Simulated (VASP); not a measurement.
The system is MgZn2O3.

```xyz
6
Lattice="4.8403 -2.1076 0.0000 4.8403 2.1076 0.0000 -0.6306 0.0000 3.1448" Properties=species:S:1:pos:R:3 pbc="T T T"
Mg    0.0000    0.0000    0.0000
Zn    2.9848    0.0000    1.3251
Zn    6.0652    0.0000    1.8196
O     1.0482    0.0000    1.8528
O     4.8403    0.0000    0.0000
O     8.0018    0.0000    1.2920
```

The cell was built by a generator and needn't be a form met in nature.

- Program: VASP 6.6.1
- Task: relaxation of cell and atoms
- Functional: PBE
- Potentials or basis: VASP PAW PBE potentials, release 64 (Mg, Zn, O)
- Cutoff: 520 eV
- k mesh: 4 × 4 × 4
- Occupations: gaussian, width 0.15 eV
- Spin: no spin polarisation

At the start: pressure -2.4 GPa; volume 10.69 Å³/atom.

**Question.** Where does the relaxation end?

**Answer.** Over 11 steps the energy falls by 20.5 meV/atom and the volume is 10.46 Å³/atom (-2.2 %); space group C2/m (No. 12, to 0.05 Å).

The path:
```tsv
step	energy change (eV)	largest force (eV/Å)	pressure (GPa)	volume (Å³)
1	0.0000	0.9184	-2.40	64.16
2	-0.0887	0.4322	0.90	62.68
3	-0.1008	0.1868	2.88	61.83
4	-0.1138	0.2427	-1.04	63.12
5	-0.1153	0.1839	0.02	62.78
6	-0.1196	0.0997	0.16	62.88
7	-0.1205	0.1046	-0.92	62.95
8	-0.1206	0.1242	1.40	62.59
9	-0.1209	0.1179	0.77	62.74
10	-0.1209	0.1168	0.52	62.78
11	-0.1227	0.0660	0.03	62.77
```

Final structure:
```
Mg Zn O
1.0
     4.77782   -2.12713    0.05665
     4.77782    2.12713    0.05665
    -0.58614    0.00000    3.08109
Mg Zn O
1 2 3
Cartesian
  0.0000 0.0000 0.0000
  3.0381 0.0000 1.3051
  5.9314 0.0000 1.8893
  1.1019 0.0000 1.8379
  4.7778 0.0000 0.0567
  7.8676 0.0000 1.3565
```

Caveat: the k mesh is coarse (spacing up to 0.50 Å⁻¹), so the values aren't converged.

Run time: the PBE cell relaxation behind this (6 atoms in its input) took 87 s of wall time on one MPI rank of AMD EPYC 9R45 (Zen 5). The command was `mpirun -np 1 vasp_std > vasp.out`. The host was shared, so the time is rough.
